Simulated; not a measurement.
BW₃, all-electron reference calculation

This is generated BW₃ built from the Cu3Au structure and then distorted.

PBE, all-electron LAPW, scalar relativity, no spin–orbit coupling, Dirac core shells, point nuclei. Brillouin zone: 2×2×2 (half-step shift), Fermi–Dirac smearing of 0.15 eV; a denser mesh would shift the values. In metals such a mesh can move stress, forces and moments by their own size. Spin-restricted. The cell's electron count is odd, so a run with spin could end lower. Labels count atoms in the order given.

Lattice in Å, fractional positions:
```yaml
crystal:
  lattice:
    - [3.89691, 0.14251, 0.02343]
    - [0.14251, 3.95843, 0.09361]
    - [0.02343, 0.09361, 3.98287]
  atoms:
    - { symbol: B, position: [0.50621, 0.22608, 0.04410] }
    - { symbol: W, position: [0.42668, 0.73854, 0.60110] }
    - { symbol: W, position: [0.97389, 0.20113, 0.53388] }
    - { symbol: W, position: [0.94666, 0.71764, 0.09536] }
```

Q: Give the forces on the atoms and the pressure.

A: 
Forces in eV/Å:
```
B1   -0.303  0.076  0.001
W2    2.189 -1.268  0.213
W3   -1.892  1.668  1.118
W4    0.006 -0.475 -1.332
```

Stress tensor (GPa, compression positive):
```
-10.88  -8.15   0.69
 -8.15  -8.17  -1.53
  0.69  -1.53 -12.90
```

The pressure is -10.65 GPa. The largest force is 2.759 eV/Å.
